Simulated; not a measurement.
The calculation used DFT PBE, scalar-relativistic, plane waves, PAW. All cells share a 420 eV cutoff and Γ-centred k meshes spaced about 0.3 Å⁻¹ or finer (0.25 for metals, 2π included). No spin polarisation in the final relaxations.

Each of these unrelaxed guesses is relaxed in cell and atoms within its symmetry. A guess keeps its type if space group and coordination stay and the shape of the cell changes little (axis ratios within about 15 %, angles within 6°); the volume may change.

1. ScAlN2

```cif
data_structure
_symmetry_space_group_name_H-M 'R-3m:H'
_symmetry_Int_Tables_number 166
_cell_length_a 3.2227
_cell_length_b 3.2227
_cell_length_c 15.6099
_cell_angle_alpha 90.000
_cell_angle_beta 90.000
_cell_angle_gamma 120.000
_cell_volume 140.40
loop_
_atom_site_label
_atom_site_type_symbol
_atom_site_symmetry_multiplicity
_atom_site_Wyckoff_symbol
_atom_site_fract_x
_atom_site_fract_y
_atom_site_fract_z
_atom_site_occupancy
Sc1 Sc 3 a 0.00000 0.00000 0.00000 1
Al1 Al 3 b 0.66667 0.33333 0.83333 1
N1 N 6 c 0.33333 0.66667 0.90667 1
```

2. BeCdS4

```cif
data_structure
_symmetry_space_group_name_H-M 'I222'
_symmetry_Int_Tables_number 23
_cell_length_a 5.2000
_cell_length_b 5.6000
_cell_length_c 8.2000
_cell_angle_alpha 90.000
_cell_angle_beta 90.000
_cell_angle_gamma 90.000
_cell_volume 238.78
loop_
_atom_site_label
_atom_site_type_symbol
_atom_site_symmetry_multiplicity
_atom_site_Wyckoff_symbol
_atom_site_fract_x
_atom_site_fract_y
_atom_site_fract_z
_atom_site_occupancy
Be1 Be 2 a 0.00000 0.00000 0.00000 1
Cd1 Cd 2 d 0.00000 0.50000 0.00000 1
S1 S 8 k 0.77000 0.80000 0.86000 1
```

3. Sb5S2

```cif
data_structure
_symmetry_space_group_name_H-M 'C2'
_symmetry_Int_Tables_number 5
_cell_length_a 7.0990
_cell_length_b 6.3842
_cell_length_c 7.9525
_cell_angle_alpha 90.000
_cell_angle_beta 108.200
_cell_angle_gamma 90.000
_cell_volume 342.39
loop_
_atom_site_label
_atom_site_type_symbol
_atom_site_symmetry_multiplicity
_atom_site_Wyckoff_symbol
_atom_site_fract_x
_atom_site_fract_y
_atom_site_fract_z
_atom_site_occupancy
Sb1 Sb 4 c 0.68900 0.66400 0.93400 1
Sb2 Sb 4 c 0.09000 0.68100 0.32300 1
Sb3 Sb 2 b 0.00000 0.20100 0.50000 1
S1 S 4 c 0.71720 0.50000 0.26960 1
```

4. Al5Cu3

```cif
data_structure
_symmetry_space_group_name_H-M 'I4/mmm'
_symmetry_Int_Tables_number 139
_cell_length_a 6.2190
_cell_length_b 6.2190
_cell_length_c 8.0278
_cell_angle_alpha 90.000
_cell_angle_beta 90.000
_cell_angle_gamma 90.000
_cell_volume 310.48
loop_
_atom_site_label
_atom_site_type_symbol
_atom_site_symmetry_multiplicity
_atom_site_Wyckoff_symbol
_atom_site_fract_x
_atom_site_fract_y
_atom_site_fract_z
_atom_site_occupancy
Al1 Al 8 f 0.25000 0.25000 0.25000 1
Al2 Al 2 a 0.00000 0.00000 0.00000 1
Cu1 Cu 4 c 0.00000 0.50000 0.00000 1
Cu2 Cu 2 b 0.00000 0.00000 0.50000 1
```

5. HfZr4C3

```cif
data_structure
_symmetry_space_group_name_H-M 'R-3m:H'
_symmetry_Int_Tables_number 166
_cell_length_a 3.3000
_cell_length_b 3.3000
_cell_length_c 39.8000
_cell_angle_alpha 90.000
_cell_angle_beta 90.000
_cell_angle_gamma 120.000
_cell_volume 375.35
loop_
_atom_site_label
_atom_site_type_symbol
_atom_site_symmetry_multiplicity
_atom_site_Wyckoff_symbol
_atom_site_fract_x
_atom_site_fract_y
_atom_site_fract_z
_atom_site_occupancy
Zr1 Zr 6 c 0.66667 0.33333 0.13333 1
Zr2 Zr 6 c 0.33333 0.66667 0.06667 1
Hf1 Hf 3 a 0.00000 0.00000 0.00000 1
C1 C 6 c 0.00000 0.00000 0.10000 1
C2 C 3 b 0.33333 0.66667 0.16667 1
```

6. BeCdS4

```cif
data_structure
_symmetry_space_group_name_H-M 'C222'
_symmetry_Int_Tables_number 21
_cell_length_a 6.3461
_cell_length_b 6.6348
_cell_length_c 4.8326
_cell_angle_alpha 90.000
_cell_angle_beta 90.000
_cell_angle_gamma 90.000
_cell_volume 203.48
loop_
_atom_site_label
_atom_site_type_symbol
_atom_site_symmetry_multiplicity
_atom_site_Wyckoff_symbol
_atom_site_fract_x
_atom_site_fract_y
_atom_site_fract_z
_atom_site_occupancy
Be1 Be 2 c 0.50000 0.00000 0.50000 1
Cd1 Cd 2 a 0.00000 0.00000 0.00000 1
S1 S 8 l 0.62100 0.88000 0.67300 1
```

Q: Which guesses survive the relaxation?

A: Guesses 1, 4 and 5 keep their type.

```tsv
guess	kept	start group	end group	V start (Å³/atom)	V end	b/a and c/a, end over start	nearest neighbours start	nearest neighbours end
1	yes	R-3m	R-3m	11.7	10.0	1.00, 1.00	Al 6, N 6, Sc 6	Al 6, N 6, Sc 6
2	no	I222	I222	19.9	20.3	1.50, 1.30	Be 4, Cd 4, S 1	Be 4, Cd 4, S 2
3	no	C2	C2	24.5	29.3	0.81, 0.92	S 1, Sb 1/5/6	S 3, Sb 2/6
4	yes	I4/mmm	I4/mmm	19.4	14.4	1.00, 1.06	Al 12, Cu 12	Al 12, Cu 12
5	yes	R-3m	R-3m	15.6	16.0	1.00, 0.99	C 6, Hf 12, Zr 3/6	C 6, Hf 12, Zr 3/6
6	no	C222	C222	17.0	22.8	1.60, 1.68	Be 4, Cd 8, S 1	Be 4, Cd 4, S 2
```

Neighbours count within 15 % of an atom's shortest distance; end groups are read at 0.02 Å (0.05 Å in metals).

No dispersion correction is applied, so the spacing and binding between layers, chains or molecules are poorly described (BeCdS4 I222). These runs have no spin–orbit coupling, which can matter for Hf and Sb. In Sb5S2 C2 an odd number of electrons in the primitive cell allows no gap without spin; a larger cell or a magnetic state could open one. With atoms moved at random, ScAlN2 R-3m came back. Without a clear test, and held by symmetry: BeCdS4 I222, Sb5S2 C2, Al5Cu3 I4/mmm, HfZr4C3 R-3m and BeCdS4 C222.

In counts of neighbours, a slash parts the counts of unlike sites.

Timing: 12 of the runs behind this (PBE cell relaxation; inputs of 4 to 8 atoms) took 4.1 s to 18 min of wall time each (median 86 s), on one thread of various Arm Neoverse and Intel Xeon processors. Launch command: `dft run input.yaml --threads 1 --pin off --max-ram 2560MiB --backend cpu --events-out ev --progress --plain --runs-dir out`. The hosts were shared, and the program was a development build.
